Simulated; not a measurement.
The elements of this relaxed trial crystal are hidden behind letters.

```
lattice vectors (Å)
   0.0000    2.4519    2.4519
   2.4519    0.0000    2.4519
   2.4519    2.4519    0.0000
fractional positions
X 0.0000 0.0000 0.0000
Z 0.5000 0.5000 0.5000
```

Method: DFT PBE, scalar-relativistic, plane waves, PAW. Settings of the last relaxation (2-atom cell): 420 eV, 20×20×20 k points, Gaussian smearing of 0.10 eV, no spin polarisation.

- Space group: Fm-3m (No. 225)
- Conventional cell: a = 4.904 Å
- Volume per atom: 14.74 Å³
- Density: 7.40 g/cm³
- Energy over the elements: +0.08 eV/atom
- Gap on the 20×20×20 mesh of the 2-atom cell: 0 eV (a metal)

Energies are uncorrected and count from the elements' standard states at the same level.

Task: X is a d-block element of period 4 and Z is a p-block element of period 4. Which elements are they?

Result: X = Ni, Z = Ge, so the formula is NiGe, here in the rock salt type. Density times volume gives a mean mass of 7.40 × 14.74/1.6605 = 65.7 u per atom, and this set has 65.7 u. Around Ni lie 6 Ge at 2.45 Å; Ge is surrounded by 6 Ni at 2.45 Å. Other sets within the hints have nearly the same mass, so mass alone doesn't settle it; this one was computed.

Trial moments died out on the coarse mesh, so the last step has no spin; another magnetic start might hold. Symmetry constrained the relaxation, so the result can be a saddle point. Another cell of NiGe relaxed alike, in P-6m2, lies 223 meV/atom lower, so this cell isn't the stable form at this level.

Wall time of the runs with 2 atoms in the input, where recorded: PBE single point, 2.7 s; PBE cell relaxation (3 runs), 13 s to 2 min each. They ran on one thread of Arm Neoverse V1. Launch command: `dft run input.yaml --threads 1 --pin off --max-ram 2560MiB --backend cpu --events-out ev --progress --plain --runs-dir out`. This isn't a like-for-like benchmark. The hosts were shared with other jobs. The program was a development build.
